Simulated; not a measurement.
What DFT gives for BaHI

```yaml
crystal:
  lattice:
    - [4.76367, -0.03878, -0.01239]
    - [-0.03878, 4.79634, -0.00690]
    - [-0.02036, -0.01134, 7.77590]
  atoms:
    - { symbol: I, position: [0.20068, 0.23623, 0.66192] }
    - { symbol: I, position: [0.71347, 0.79761, 0.34214] }
    - { symbol: Ba, position: [0.22247, 0.28178, 0.19445] }
    - { symbol: Ba, position: [0.67926, 0.76081, 0.82817] }
    - { symbol: H, position: [0.78959, 0.28664, 0.94962] }
    - { symbol: H, position: [0.21371, 0.72538, 0.97001] }
```

Single point with LDA, no spin polarisation. Cutoff 420 eV, PAW datasets, 4×4×3 (shifted by 0.5, 0, 0 steps) k mesh, cold filling (width 0.0799 eV).

**Contacts.** Ba–H at 2.49 Å: least valence density 0.21 e/Å³ and ELF 0.27 there. H–H at 2.90 Å: least valence density 0.06 e/Å³ and ELF 0.09 there, a closed-shell (ionic or weak) contact. I–H at 2.99 Å: least valence density 0.10 e/Å³ and ELF 0.15 there, a closed-shell (ionic or weak) contact. Both are smooth PAW fields, read partly inside the augmentation spheres.
**Forces.** The largest is on H5: 0.89 eV/Å, components (-0.35, -0.24, 0.78). It makes 119° with the line to a nearest neighbour, Ba4 at 2.53 Å.
**Electronic structure.** The gap on the k mesh is 2.52 eV; the mesh may miss the band edges, so the true gap of this level can be smaller.
**Charges.** Bader charges in e: Ba +1.37, H -0.66, I -0.72. In the mean Ba gives up most and I takes most.

Origin: a known structure type with other elements, at an estimated volume, so it need not be a known compound. Caveats: an odd or shifted mesh can miss the band edges, so this level's true gap may be smaller; no spin-orbit coupling, which can shift this gap by tenths of an eV.

The run behind this (6 atoms in its input) took 71 s on one thread (processor not recorded). The program was a development build.
